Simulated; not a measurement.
A crystal relaxed with r2SCAN in a plane-wave code has space group Cm (No. 8) and a = 13.906 Å, b = 3.768 Å, c = 9.297 Å, β = 108.9°.

| atom | site | x | y | z |
| --- | --- | --- | --- | --- |
| Xx | 2a | 0.1129 | 0.5000 | 0.5735 |
| La | 2a | 0.3337 | 0.0000 | 0.4804 |
| Xx | 2a | 0.0132 | 0.0000 | 0.8143 |
| La | 2a | 0.1891 | 0.5000 | 0.1173 |
| La | 2a | 0.3114 | 0.0000 | 0.8610 |
| La | 2a | 0.4843 | 0.5000 | 0.2211 |
| O | 2a | 0.1671 | 0.0000 | 0.2665 |
| O | 2a | 0.3307 | 0.5000 | 0.0209 |
| O | 2a | 0.3433 | 0.5000 | 0.3442 |
| O | 2a | 0.0086 | 0.5000 | 0.3770 |
| O | 2a | 0.0184 | 0.5000 | 0.6937 |
| O | 2a | 0.4972 | 0.0000 | 0.9902 |
| O | 2a | 0.1592 | 0.0000 | 0.9341 |
| O | 2a | 0.1742 | 0.0000 | 0.6018 |
| O | 2a | 0.3569 | 0.5000 | 0.7038 |

The r2SCAN gap is indirect, 4.04 eV (M₂–D (0.83 of the way from M₂) to Y₂), below the direct gap of 4.17 eV at Γ. The lowest empty level at Γ lies only 15 meV higher, so the place of the conduction bottom isn't settled. HSE06 gives an indirect gap of 5.14 eV, from M₂–D (0.83 of the way from M₂) to Γ; the least direct gap is 5.27 eV at Γ. The lowest empty level at Y₂ lies only 16 meV higher, so the place of the conduction bottom isn't settled. With PBE the valence top lies at M₂–D (0.80 of the way from M₂) and the conduction bottom at Y₂, 3.60 eV higher; the smallest vertical gap, at Γ, is 3.71 eV. The lowest empty level at Γ lies only 9 meV higher, so the place of the conduction bottom isn't settled. Meshes: r2SCAN 8×8×4, HSE06 4×4×2, PBE 8×8×4. r2SCAN's ε∞ is a tensor with principal values 4.2, 4.4, 4.4.

Question: Which element is Xx?
A. Lu
B. Y
C. Sc

Answer: C. Xx is Sc: La4Sc2O9 on the sites of the B-type structure (relaxed group Cm). Sc has 4 O at 1.93–2.05 Å; La has 8 O at 2.30–2.89 Å; Sc has 6 O at 1.97–2.55 Å; La has 7 O at 2.41–2.54 Å; La has 7 O at 2.36–2.59 Å; La has 7 O at 2.33–2.91 Å; O has 4 La at 2.42–2.52 Å; O has 4 La at 2.33–2.41 Å (further sites aren't listed).

All values are calculated for a non-magnetic cell, which may be hypothetical.

The runs are scalar-relativistic, without spin-orbit coupling.

Where an edge lies off the special points, it is a point of the mesh or the k point where a search put PBE's edge or least direct gap, reused for the other functionals, whose own edges may lie a little apart; PBE's own value is read along its path and can be a few hundredths of an eV high.

The meshes of the hybrids are coarse, so their gaps aren't converged to the digits shown.

For a response run the program warns that the ground state's bands aren't all converged, so ε∞ carries an extra error.

Timing: 7 timed runs behind this (inputs of 15 atoms) took 13 s to 3.8 min of wall time each (median 1.8 min), on one NVIDIA H100 GPU, with 2 threads of AMD EPYC 7R13 (Zen 3). Of these: r2SCAN single point, 13 s; PBE band structure, 21 s; r2SCAN relaxation, 46 s; PBE relaxation, 1.8 min; HSE06 single point, 2.1 min. This isn't a like-for-like benchmark. The hosts were shared, so the times are rough. The program was a development build.
